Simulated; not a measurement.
# Co chain started as a zigzag under tension and compression

Wanted: energy, moment and open channels of the Co chain started as a zigzag from 12 % compression to 30 % stretch.

Main program and level: unnamed code; DFT PBE, plane waves, PAW; relaxation of a chain's period, in the first sound run; inputs show where later runs differ.

## 1. Starting point

The cell holds 2 atoms: 2 Co. Its edges and angles: a = 9.000 Å, b = 7.500 Å, c = 4.228 Å, α = 90.0°, β = 90.0°, γ = 90.0°. Vacuum lies along a and b. The structure's axis is c.

As a file:

```cif
data_structure
_symmetry_space_group_name_H-M 'P 1'
_symmetry_Int_Tables_number 1
_cell_length_a 9.0000
_cell_length_b 7.5000
_cell_length_c 4.2276
_cell_angle_alpha 90.000
_cell_angle_beta 90.000
_cell_angle_gamma 90.000
_cell_volume 285.36
loop_
_atom_site_label
_atom_site_type_symbol
_atom_site_fract_x
_atom_site_fract_y
_atom_site_fract_z
_atom_site_occupancy
Co1 Co 0.43756 0.50000 0.00000 1
Co2 Co 0.56244 0.50000 0.50000 1
```

## 2. Relaxing the period

Band widths follow the bond lengths, so the chain is relaxed first. The atoms and the third cell vector are free; the box across stays fixed as vacuum. Moments are seeded so that a magnetic state can form if it lies lower. A Fermi-Dirac smearing is set since the result may be a metal. The pressure printed is a third of the stress's trace over the whole box, vacuum included; only the stress along the axis is relaxed.

File input.yaml:

```yaml
crystal:
  lattice:
    - [9.0, 0.0, 0.0]
    - [0.0, 7.5, 0.0]
    - [0.0, 0.0, 4.2275530746]
  atoms:
    - { symbol: Co, position: [0.437560282, 0.5, 0.0], spin: 2.0 }
    - { symbol: Co, position: [0.562439718, 0.5, 0.5], spin: 2.0 }
magnetization:
  spin_polarized: true
kpoints:
  mp_grid: { grid: [1, 1, 19] }
scf:
  occupations: { method: fermi_dirac, width: 0.05 }
hamiltonian:
  xc: pbe
relax:
  cell: { fix: [a, b, alpha, beta, gamma] }
  max_steps: 60
```

Launch:

```sh
$ dft run input.yaml --threads 4 --pin off --max-ram 8192MiB --backend cpu --events-out ev --progress --plain --runs-dir out
```

Numbers of over 12 decimals in the logs are rounded to 6 here.

Output:

```text
Engine: dft, aarch64-unknown-linux-gnu
Pseudopotentials: kind: paw
Pseudopotential: Co, paw, valence charge 17, recommended cutoff 420 eV (normal), Co.paw
Functional definition: PBE
  parameter kappa = 0.804
  parameter beta = 0.066725
  exchange = pbe_x(kappa = kappa, mu = beta*pi^2/3)
  correlation = pbe_c(beta = beta)
Crystal: 2 atoms, lattice volume = 285.360 Å³
Basis set: ecut = 420 eV, 5569 PW (Γ), exchange–correlation on 128×108×60 points (8 copies of the dense FFT grid, shifted against one another)
Bands: 23, of which v1, the nominal top of the filled ones, is band 17 counted from 1 (16 counted from 0)
Symmetry: 8 space group operations
Space group: Pmma (ITA 51), of the structure as read, at distance tolerance 6.6e-5 Å
Magnetic group: BNS 51.289 (UNI 387), of the structure as read, at distance tolerance 6.6e-5 Å
k-points: 10 of 19
Non-local potential: Co, projectors of the file, l = 0: 3, l = 1: 2, l = 2: 3, l = 3: 1
PAW form: soft (Blöchl's): semilocal exchange-correlation on the pseudo side does not see the compensation charge
PAW one-centre angular grid: Co, 590 points (default); XC on 64 Gauss nodes
Initial density: superposition of atomic densities (neutral atoms: chi_scale 0, normalization atom)
Starting moments: Σ|m| = 4 μB on 2 of 2 sites
Initial wavefunctions: pseudopotential atomic-orbital guess
Functional: x = pbe(κ = 0.804, μ = 0.219515), c = pbe(β = 0.066725)
SCF iter   1: F=—  HF=-10244.464064 eV  |F-HF|=—  |Δ(HF+E_count)|=         —  Δρ=2.98e-2 (↑2.98e-2 ↓1.10e-2)  dr2=4.19e0  dr2_m=5.52e-1  M=4.279 μB ∫|m|=4.402 μB  β_m=0.30  ethr=3.10e-3  ⟨swp⟩=6.2  Hψ=2290  notcnv=0
Mixer restart at iter 1: flushing history
preconditioner: auto → LDOS  [metal: Δε(μ)=0.035 eV  Ē_g=3.735 eV  σ=0.050 eV  W_gap=0.17  n_scr=38 (ndim 8)  ℏωp=9.3 eV  f_vac=0.706  D(μ)=6.05/eV (n_scr^D=38)]
spin=Collinear: LDOS preconditioning applied to the charge; magnetization (m = ρ↑ − ρ↓) channel mixes plain (no charge-response kernel on spin).
SCF iter   2: F=—  HF=-10244.978464 eV  |F-HF|=—  |Δ(HF+E_count)|=   5.14e-1  Δρ=1.63e-2 (↑1.63e-2 ↓8.98e-3)  dr2=1.25e0  dr2_m=3.01e-1  M=4.298 μB ∫|m|=4.482 μB  β_m=0.51  ethr=3.10e-3  ⟨swp⟩=3.0  Hψ=970  notcnv=0
SCF iter   3: F=—  HF=-10245.883691 eV  |F-HF|=—  |Δ(HF+E_count)|=   9.05e-1  Δρ=3.75e-3 (↑3.75e-3 ↓3.60e-3)  dr2=4.91e-2  dr2_m=1.84e-2  M=4.235 μB ∫|m|=4.529 μB  β_m=0.56  ethr=3.10e-3  ⟨swp⟩=3.2  Hψ=865  notcnv=0
SCF iter   4: F=—  HF=-10246.209663 eV  |F-HF|=—  |Δ(HF+E_count)|=         —  Δρ=1.01e-2 (↑1.36e-3 ↓1.01e-2)  dr2=6.75e-2  dr2_m=6.46e-2  M=4.289 μB ∫|m|=4.585 μB  β_m=1.00  ethr=1.44e-4  ⟨swp⟩=3.6  Hψ=1033  notcnv=0
Mixer restart at iter 4: flushing history
SCF iter   5: F=—  HF=-10246.136369 eV  |F-HF|=—  |Δ(HF+E_count)|=   7.33e-2  Δρ=3.29e-3 (↑8.34e-4 ↓3.29e-3)  dr2=1.66e-2  dr2_m=6.63e-3  M=4.215 μB ∫|m|=4.507 μB  β_m=0.56  ethr=1.47e-4  ⟨swp⟩=2.4  Hψ=878  notcnv=0
SCF iter   6: F=—  HF=-10246.143656 eV  |F-HF|=—  |Δ(HF+E_count)|=   7.29e-3  Δρ=1.77e-3 (↑1.77e-3 ↓8.42e-4)  dr2=7.64e-3  dr2_m=1.80e-3  M=4.219 μB ∫|m|=4.517 μB  β_m=0.55  ethr=4.88e-5  ⟨swp⟩=2.0  Hψ=1008  notcnv=0
SCF iter   7: F=—  HF=-10246.142211 eV  |F-HF|=—  |Δ(HF+E_count)|=   1.44e-3  Δρ=1.03e-3 (↑4.41e-4 ↓1.03e-3)  dr2=5.13e-4  dr2_m=1.22e-3  M=4.216 μB ∫|m|=4.506 μB  β_m=0.77  ethr=2.25e-5  ⟨swp⟩=2.0  Hψ=762  notcnv=0
SCF iter   8: F=—  HF=-10246.144922 eV  |F-HF|=—  |Δ(HF+E_count)|=   2.71e-3  Δρ=5.85e-4 (↑7.49e-5 ↓5.85e-4)  dr2=2.48e-4  dr2_m=2.43e-4  M=4.217 μB ∫|m|=4.497 μB  β_m=0.89  ethr=1.51e-6  ⟨swp⟩=2.0  Hψ=897  notcnv=0
SCF iter   9: F=—  HF=-10246.146125 eV  |F-HF|=—  |Δ(HF+E_count)|=   1.20e-3  Δρ=2.61e-4 (↑7.17e-5 ↓2.61e-4)  dr2=1.38e-4  dr2_m=4.25e-5  M=4.217 μB ∫|m|=4.492 μB  β_m=0.90  ethr=7.31e-7  ⟨swp⟩=2.0  Hψ=912  notcnv=0
SCF iter  10: F=—  HF=-10246.146301 eV  |F-HF|=—  |Δ(HF+E_count)|=   1.76e-4  Δρ=8.33e-5 (↑3.97e-5 ↓8.33e-5)  dr2=1.43e-5  dr2_m=4.61e-6  M=4.218 μB ∫|m|=4.490 μB  β_m=0.95  ethr=4.06e-7  ⟨swp⟩=2.0  Hψ=902  notcnv=0
SCF iter  11: F=—  HF=-10246.146304 eV  |F-HF|=—  |Δ(HF+E_count)|=   2.66e-6  Δρ=3.78e-5 (↑1.44e-5 ↓3.78e-5)  dr2=1.79e-6  dr2_m=7.54e-7  M=4.218 μB ∫|m|=4.490 μB  β_m=0.97  ethr=4.19e-8  ⟨swp⟩=2.0  Hψ=727  notcnv=0
SCF iter  12: F=—  HF=-10246.146305 eV  |F-HF|=—  |Δ(HF+E_count)|=   1.25e-6  Δρ=9.76e-6 (↑5.25e-6 ↓9.76e-6)  dr2=1.35e-7  dr2_m=6.48e-8  M=4.218 μB ∫|m|=4.490 μB  β_m=0.98  ethr=5.27e-9  ⟨swp⟩=2.0  Hψ=781  notcnv=0
SCF iter  13: F=-10246.146305 eV  HF=-10246.146305 eV  |F-HF|=6.64e-10  |Δ(HF+E_count)|=   2.25e-7  Δρ=1.35e-6 (↑1.22e-6 ↓1.35e-6)  dr2=4.80e-9  dr2_m=1.77e-9  M=4.218 μB ∫|m|=4.490 μB  ethr=2.94e-10  ⟨swp⟩=2.9  Hψ=1743  notcnv=0
SCF 1 converged in 13 iterations: F = -10246.146305 eV  dr2 = 4.80e-9
  greatest PAW one-centre occupation: 1.003 electrons in one spin orbital (limit 2), on the Co atom at site 1 (counted from 0), in its partial waves of l = 1
relax step   1: F+E_penalty+E_count = -10246.14630532 eV  Δ(F+E_penalty+E_count) = +0.000e0 eV  max|allowed force component| = 1.123e0 eV/Å  Δτ_max = 0.0000 Å  P = -1.327 GPa  Ω = 285.360 Å³  fix = [a, b, alpha, beta, gamma]  reactions: a -0.751, b -0.131 GPa  (13 SCF iters, dr2 threshold 1.00e-7 eV, accepted)
Crystal: 2 atoms, lattice volume = 275.181 Å³
Basis set: ecut = 420 eV, 5395 PW (Γ), exchange–correlation on 128×108×60 points (8 copies of the dense FFT grid, shifted against one another)
Initial density: handed on by an earlier stage of this run
Starting moments: Σ|m| = 4 μB on 2 of 2 sites; this step starts from the density that it was given
Initial wavefunctions: those handed on with the density
iter 1 solved again at ethr=1.27e-4 eV; its pass at ethr=3.10e-3 eV (dr2=4.32e-2 eV) is discarded
SCF iter   1: F=—  HF=-10246.387980 eV  |F-HF|=—  |Δ(HF+E_count)|=         —  Δρ=6.51e-3 (↑3.75e-3 ↓6.51e-3)  dr2=4.55e-2  dr2_m=4.69e-2  M=4.210 μB ∫|m|=4.458 μB  β_m=0.30  ethr=1.27e-4  ⟨swp⟩=1.6  Hψ=2707  notcnv=0
preconditioner: auto → Resta (q_TF=auto, 1.925 Å⁻¹)  ε∞=7.0  [insulator: Δε(μ)=0.136 eV  Ē_g=3.874 eV  σ=0.050 eV  W_gap=0.55  n_scr=38 (ndim 8)  ℏωp=9.5 eV  f_vac=0.740  D(μ)=1.60/eV (n_scr^D=4)  ε∞_Penn≈7.0  vacuum switching on, ρ_ref=1.1e-3 e/Å³]
spin=Collinear: Resta preconditioning applied to the charge; magnetization (m = ρ↑ − ρ↓) channel mixes plain (no charge-response kernel on spin).
SCF iter   2: F=—  HF=-10246.393735 eV  |F-HF|=—  |Δ(HF+E_count)|=   5.76e-3  Δρ=4.49e-3 (↑2.60e-3 ↓4.49e-3)  dr2=1.78e-2  dr2_m=2.34e-2  M=4.208 μB ∫|m|=4.452 μB  β_m=0.53  ethr=1.27e-4  ⟨swp⟩=2.6  Hψ=734  notcnv=0
[...]
relax step  13: F+E_penalty+E_count = -10247.69551491 eV  Δ(F+E_penalty+E_count) = -3.857e-2 eV  max|allowed force component| = 9.528e-2 eV/Å  Δτ_max = 0.0413 Å  P = -0.409 GPa  Ω = 160.368 Å³  energy of the carried Pulay correction = +1.384e-2 eV  fix = [a, b, alpha, beta, gamma]  reactions: a -0.044, b -0.147 GPa  (33 SCF iters, accepted)
relax step  14: F+E_penalty+E_count = -10247.69169392 eV  Δ(F+E_penalty+E_count) = +3.821e-3 eV  max|allowed force component| = 7.330e-2 eV/Å  Δτ_max = 0.0158 Å  P = +0.457 GPa  Ω = 153.497 Å³  energy of the carried Pulay correction = +1.482e-2 eV  fix = [a, b, alpha, beta, gamma]  (11 SCF iters, dr2 threshold 2.00e-7 eV, rejected (line search))
relax step  15: F+E_penalty+E_count = -10247.70536061 eV  Δ(F+E_penalty+E_count) = -9.846e-3 eV  max|allowed force component| = 2.875e-2 eV/Å  Δτ_max = 0.0077 Å  P = +0.015 GPa  Ω = 156.932 Å³  energy of the carried Pulay correction = +1.433e-2 eV  fix = [a, b, alpha, beta, gamma]  reactions: a +0.093, b -0.146 GPa  (15 SCF iters, accepted)
relax step  16: F+E_penalty+E_count = -10247.70551492 eV  Δ(F+E_penalty+E_count) = -1.543e-4 eV  max|allowed force component| = 7.799e-3 eV/Å  Δτ_max = 0.0027 Å  P = -0.008 GPa  Ω = 157.346 Å³  energy of the carried Pulay correction = +1.427e-2 eV  fix = [a, b, alpha, beta, gamma]  reactions: a +0.132, b -0.146 GPa  (6 SCF iters, dr2 threshold 5.17e-8 eV, accepted)
Basis set: ecut = 420 eV, 3033 PW (Γ), exchange–correlation on 128×108×32 points (8 copies of the dense FFT grid, shifted against one another)
Initial wavefunctions: pseudopotential atomic-orbital guess (no wavefunctions were taken with the density)
iter 1 solved again at ethr=1.93e-6 eV; its pass at ethr=3.10e-3 eV (dr2=6.57e-4 eV) is discarded
SCF iter   1: F=—  HF=-10247.699874 eV  |F-HF|=—  |Δ(HF+E_count)|=         —  Δρ=3.48e-4 (↑1.32e-4 ↓3.48e-4)  dr2=1.77e-4  dr2_m=2.78e-5  M=4.279 μB ∫|m|=4.450 μB  β_m=0.65  ethr=1.93e-6  ⟨swp⟩=2.9  Hψ=3295  notcnv=0
preconditioner: auto → LDOS  [metal: Δε(μ)=0.025 eV  Ē_g=5.017 eV  σ=0.050 eV  W_gap=0.13  n_scr=10 (ndim 8)  ℏωp=12.6 eV  f_vac=0.692  D(μ)=5.12/eV (n_scr^D=30)]
spin=Collinear: LDOS preconditioning applied to the charge; magnetization (m = ρ↑ − ρ↓) channel mixes plain (no charge-response kernel on spin).
SCF iter   2: F=—  HF=-10247.699883 eV  |F-HF|=—  |Δ(HF+E_count)|=   9.45e-6  Δρ=1.73e-4 (↑1.73e-4 ↓1.38e-4)  dr2=1.06e-4  dr2_m=2.44e-6  M=4.277 μB ∫|m|=4.448 μB  β_m=0.57  ethr=5.20e-7  ⟨swp⟩=2.0  Hψ=716  notcnv=0
SCF iter   3: F=—  HF=-10247.699863 eV  |F-HF|=—  |Δ(HF+E_count)|=   2.05e-5  Δρ=7.96e-5 (↑5.27e-5 ↓7.96e-5)  dr2=6.25e-6  dr2_m=3.98e-6  M=4.276 μB ∫|m|=4.446 μB  β_m=0.60  ethr=3.11e-7  ⟨swp⟩=2.2  Hψ=587  notcnv=0
SCF iter   4: F=—  HF=-10247.699872 eV  |F-HF|=—  |Δ(HF+E_count)|=   9.38e-6  Δρ=6.93e-5 (↑6.93e-5 ↓1.80e-5)  dr2=6.30e-6  dr2_m=1.78e-6  M=4.275 μB ∫|m|=4.446 μB  β_m=0.67  ethr=1.84e-8  ⟨swp⟩=2.0  Hψ=792  notcnv=0
SCF iter   5: F=—  HF=-10247.699874 eV  |F-HF|=—  |Δ(HF+E_count)|=   2.08e-6  Δρ=4.01e-6 (↑3.91e-6 ↓4.01e-6)  dr2=5.52e-8  dr2_m=9.83e-9  M=4.275 μB ∫|m|=4.445 μB  β_m=0.64  ethr=1.84e-8  ⟨swp⟩=2.0  Hψ=731  notcnv=0
SCF iter   6: F=—  HF=-10247.699874 eV  |F-HF|=—  |Δ(HF+E_count)|=   5.59e-8  Δρ=2.97e-6 (↑2.97e-6 ↓2.49e-6)  dr2=1.55e-8  dr2_m=4.96e-9  M=4.275 μB ∫|m|=4.445 μB  β_m=0.71  ethr=1.62e-10  ⟨swp⟩=2.0  Hψ=654  notcnv=0
SCF iter   7: F=—  HF=-10247.699874 eV  |F-HF|=—  |Δ(HF+E_count)|=   4.33e-8  Δρ=1.90e-6 (↑7.25e-7 ↓1.90e-6)  dr2=1.61e-9  dr2_m=1.68e-9  M=4.275 μB ∫|m|=4.445 μB  β_m=0.86  ethr=4.57e-11  ⟨swp⟩=2.0  Hψ=647  notcnv=0
SCF iter   8: F=—  HF=-10247.699874 eV  |F-HF|=—  |Δ(HF+E_count)|=   9.65e-9  Δρ=1.52e-6 (↑4.06e-7 ↓1.52e-6)  dr2=1.03e-9  dr2_m=9.03e-10  M=4.275 μB ∫|m|=4.446 μB  β_m=0.93  ethr=4.73e-12  ⟨swp⟩=2.0  Hψ=826  notcnv=0
SCF iter   9: F=—  HF=-10247.699874 eV  |F-HF|=—  |Δ(HF+E_count)|=   9.75e-7  Δρ=1.10e-6 (↑5.28e-7 ↓1.10e-6)  dr2=6.29e-10  dr2_m=6.02e-10  M=4.275 μB ∫|m|=4.446 μB  β_m=0.96  ethr=3.02e-12  ⟨swp⟩=3.0  Hψ=984  notcnv=0
SCF iter  10: F=—  HF=-10247.699874 eV  |F-HF|=—  |Δ(HF+E_count)|=   2.60e-9  Δρ=3.11e-7 (↑9.20e-8 ↓3.11e-7)  dr2=6.12e-11  dr2_m=4.35e-11  M=4.275 μB ∫|m|=4.446 μB  β_m=0.98  ethr=1.85e-12  ⟨swp⟩=3.0  Hψ=992  notcnv=0
SCF iter  11: F=—  HF=-10247.699874 eV  |F-HF|=—  |Δ(HF+E_count)|=   1.25e-8  Δρ=1.77e-7 (↑1.77e-7 ↓7.62e-8)  dr2=3.51e-11  dr2_m=1.27e-11  M=4.275 μB ∫|m|=4.446 μB  β_m=0.91  ethr=1.00e-12  ⟨swp⟩=2.6  Hψ=877  notcnv=0
SCF iter  12: F=-10247.699874 eV  HF=-10247.699874 eV  |F-HF|=1.09e-11  |Δ(HF+E_count)|=  1.06e-10  Δρ=7.06e-8 (↑1.86e-8 ↓7.06e-8)  dr2=7.11e-12  dr2_m=1.31e-12  M=4.275 μB ∫|m|=4.446 μB  ethr=1.00e-12  ⟨swp⟩=4.5  Hψ=2030  notcnv=0
SCF 17 converged in 12 iterations: F = -10247.699874 eV  dr2 = 7.11e-12
relax step  17: F+E_penalty+E_count = -10247.69987353 eV  Δ(F+E_penalty+E_count) = +5.641e-3 eV  max|allowed force component| = 7.808e-3 eV/Å  Δτ_max = 0.0000 Å  P = -0.017 GPa  Ω = 157.346 Å³  fix = [a, b, alpha, beta, gamma]  reactions: a +0.131, b -0.152 GPa  stress off target by 2.91e-2 GPa on what of the cell is left free  SCF on the basis re-selected at this cell (its energy is not comparable with the rows above)  (12 SCF iters)
basis re-selected at this cell: Δ(F+E_penalty+E_count) = +5.641e-3 eV, ΔP = -0.008 GPa vs the last step (what re-selecting the basis moved, of the pressure what is left beyond the Pulay correction that the steps carried, after the strain that the cell walked since its last selection, with what the two solves' SCF thresholds leave and, on support functions, any second-order correction that the steps lacked; it is no measure of the basis error at this ecutwfc). The dense FFT grid was sized anew with the basis: this SCF ran on 64×54×16 points, the steps before it on 64×54×30, so part of this shift can come from that change (see relax.cell in the input reference). [rest of the remark cut]
SCF converged after 12 iterations
Magnetization: 4.2754 μB (19.1377 up, 14.8623 down)
Absolute magnetization: 4.4464 μB (∫|ρ↑−ρ↓|, with the PAW one-centre terms)
Spin contamination: 0.0467 ħ² per cell (⟨S²⟩ above its minimum at these occupations)
Per-site moments (μB) at R_I (Å): [(1.968705, 0.932741), (1.968705, 0.932741)]
Free energy (F): -10247.699874 eV
Harris-Foulkes:  -10247.699874 eV  (|F-HF|=1.09e-11)
Internal energy: -10247.657210 eV  (E = F + TS)
E sigma→0 (E₀):  -10247.678542 eV
Entropy (-TS):   -0.042663 eV (-21.332 meV/atom)
Fermi energy:    -0.973353 eV
--- Per-component energies (eV) ---
  E_band       = -1149.641328
  E_kinetic    = 904.347589
  E_local      = -16238.073730  (includes V_loc(G=0)·N_el)
  E_nonlocal   = 921.621354
  E_hartree    = 7330.292546
  E_xc         = -311.779960
  E_vxc        = -401.686585  (∫ρ·V_xc dr)
  E_paw        = -3040.896122  (= ΣΔE_a)
  E_vpaw       = -996.434843  (= ΣTr[D̂ρ^β])
  E_aug_tail   = 0.000155  (compensation charges beyond the density's cutoff)
  E_ewald      = 186.830958
  E_smearing   = -0.042663  (= −TS)
  E_closure    = 0.000000  (closes the sum)
  Σ components = -10247.699874   (vs F -10247.699874, Δ=0.00e0)
--- Forces (eV/Å), atoms counted from 1 ---
  atom   1  Co     0.00780758    -0.00000000    -0.00000000
  atom   2  Co    -0.00780758    -0.00000000     0.00000000
  max |Σ_I F_I| component: 1.73e-18 eV/Å
--- Stress (GPa, compression-positive) ---
        0.130864       0.000000      -0.000000
        0.000000      -0.151884       0.000000
       -0.000000       0.000000      -0.029059
  P = ⅓ Tr σ = -0.0167 GPa (-0.167 kbar)
--- Relaxed structure (16 steps of the walk, 13 accepted, 1 SCFs on fresh bases) ---
  F+E_penalty+E_count = -10247.69987353 eV   max|allowed force component| = 7.808e-3 eV/Å   (the final SCF, on the basis selected at the relaxed cell)
  cell:  # Å, volume = 157.3458 Å³
    - [9.0, 0, 0]
    - [0, 7.5, 0]
    - [0, 0, 2.331048]
  atoms:
    - { symbol: Co, position: [0.392352, 0.500000, 0] }
    - { symbol: Co, position: [0.607648, 0.500000, 0.500000] }
```

The job ended after 69 s (4 threads of Arm Neoverse V2, shared host; peak memory 0.71 GiB; 4.4 min of CPU time).

Relaxation path:

```tsv
step	energy less that of the first step (eV)	largest force component (eV/Å)	pressure (GPa)	volume (Å³)
1	0.0000	1.1229	-1.33	285.36
2	-0.2651	0.3880	-0.94	275.18
3	-0.4751	0.1121	-0.98	260.91
4	-0.6597	0.6539	-0.37	246.98
5	-0.8346	0.1574	-0.62	233.04
6	-0.9362	0.3697	-0.19	219.15
7	-1.0854	0.2506	-0.40	205.23
8	-1.2175	0.1063	-0.47	191.31
9	-1.2930	0.3761	-0.03	177.57
10	-1.5106	0.5546	0.04	163.66
11	-1.5105	0.0278	0.70	149.72
12	-1.4967	0.7685	-1.04	160.74
13	-1.5492	0.0953	-0.41	160.37
14	-1.5454	0.0733	0.46	153.50
15	-1.5591	0.0287	0.02	156.93
16	-1.5592	0.0078	-0.01	157.35
17*	-1.5536	0.0078	-0.02	157.35
```

Relaxation steps marked * repeat the geometry before them on a plane-wave basis chosen anew for their cell, so energy and pressure can jump there. Relaxation steps 11, 12, 14 were tried and not accepted.

The run keeps the 8 symmetry operations that it works with, so distortions that break them were not tested.

```tsv
cell as run	before	after	change
c (Å)	4.228	2.331	-44.9 %
```

The atoms that moved most (Å, along periodic axes as changes of fractional coordinates times the final cell, across vacuum about the mean position):

```tsv
atom	dx	dy	dz	length
Co1	-0.407	0.000	0.000	0.407
Co2	0.407	0.000	0.000	0.407
```

The relaxed structure:

```
Co
1.0
     9.00000    0.00000    0.00000
     0.00000    7.50000    0.00000
     0.00000    0.00000    2.33105
Co
2
Direct
  0.39235 0.50000 0.00000
  0.60765 0.50000 0.50000
```

Numbers from this step:

- energy at zero smearing: -10247.6785 eV
- total moment: 4.275 μB
- absolute moment: 4.446 μB
- cell length along the wire: 2.331 Å

Site moment by atom:

```tsv
atom	site moment (μB)
Co1	1.97
Co2	1.97
```

The cell's length comes to 2.331 Å with an absolute moment of 4.45 μB a cell. That is -45 % against the start, more than a small adjustment.

The cell shrank by 44.9 % in its periodic edges. First to last step the energy falls by 1.554 eV, across changes of basis; the largest move, 0.41 Å, is that of Co1 and 1 other atom alike.

(Continued in part 2 of 4.)

[Logs are printed without paths, hosts, clocks, repeated set-up lines and the standing remarks that a program may print on its own settings, such as how far it seeks lower states.]

[Hosts, paths, dates, database ids (printed as entryN), source tags and the programs' standing remarks are cut or masked in the printed files.]
